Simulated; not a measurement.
Computed with DFT PBE, scalar-relativistic, plane waves, PAW. Settings: cutoff 420 eV, Γ-centred meshes spaced at most about 0.3 Å⁻¹, and about 0.25 Å⁻¹ or finer for metals (2π included), Gaussian smearing. No spin polarisation.

All energies are static (0 K, no zero-point motion).

Compare these two cells of GeW, each relaxed at this level.

A.

```
CELL_PARAMETERS angstrom
3.13465 0.00000 0.00000
0.00000 3.13465 0.00000
0.00000 0.00000 3.13465
ATOMIC_POSITIONS crystal
Ge 0.00000 0.00000 0.00000
W 0.50000 0.50000 0.50000
```

B.

```
CELL_PARAMETERS angstrom
0.00000 2.57761 2.57761
2.57761 0.00000 2.57761
2.57761 2.57761 0.00000
ATOMIC_POSITIONS crystal
Ge 0.50000 0.50000 0.50000
W 0.00000 0.00000 0.00000
```

Question: Which form is favoured at zero pressure, and by what margin per atom?

Answer: A is lower, by 0.46 eV/atom. A has the caesium chloride type, space group Pm-3m (No. 221), 15.4 Å³/atom and no gap on its mesh; B has the rock salt type, space group Fm-3m (No. 225), 17.1 Å³/atom and no gap. Counting Ge atoms around W (those within 1.25 times the shortest such distance or 1.15 times the sum of covalent radii), A has W 8 and B has W 6. The denser one is the lower, and pressure would at first widen the difference. Even the lower one lies +0.42 eV/atom against the reference forms of the elements (uncorrected), so neither is stable at this level. Both come from invented guesses. Shaken at random and relaxed again, A came back. The lowest form computed isn't among them: it has the tungsten carbide type, space group P-6m2 (No. 187), 16.1 Å³/atom and lies 197 meV/atom below the best shown.

These runs have no spin–orbit coupling, which can matter for W. Cells without such a test can be saddle points. Some structure types and database cells were kept out of the candidates from the start, so a known form may be missing.
